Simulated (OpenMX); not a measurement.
**CuO in OpenMX: the effect of volume scale**

Crystal: CuO.

```xyz
2
Lattice="2.7180 0.0000 0.0000 -1.3590 2.3539 0.0000 0.0000 0.0000 2.6526" Properties=species:S:1:pos:R:3 pbc="T T T"
Cu    0.0000    0.0000    0.0000
O     1.3590    0.7846    1.3263
```

Measurements of this composition are mostly on another form, of space group No. 15.

Alike in all runs:

* Program: OpenMX 3.8.5
* Task: band structure
* Functional: PBE
* Potentials or basis: OpenMX 2013 PBE set, Cu6.0H-s3p2d2, O6.0-s2p2d1, grid cutoff 500 Ry
* k mesh: 9 × 9 × 7
* Occupations: fermi-dirac, width 0.05 eV
* Spin: no spin polarisation

One run gave: pressure -8.4 GPa. Which volume scale did it use?
A. 0.96
B. 0.92
C. 1.08
D. 1.04
E. 0.88

C.

```csv
volume scale,pressure (GPa)
0.88,31.5
0.92,19.4
0.96,10.0
1,2.3
1.04,-3.6
1.08,-8.4
```

Caveats: the basis of atomic orbitals isn't converged, which shifts pressures, moduli and gaps; an odd number of electrons without spin polarisation forces a metal; a magnetic or distorted state may lie lower; the run has no spin polarisation.

Cost: 6 timed runs behind this (PBE band structure; inputs of 2 atoms) needed 79 to 89 s of wall time each (median 86 s), on one thread of Arm Neoverse V1. Launch command: `openmx CuO.dat -nt 1 > CuO.std`. The hosts were shared with other jobs.
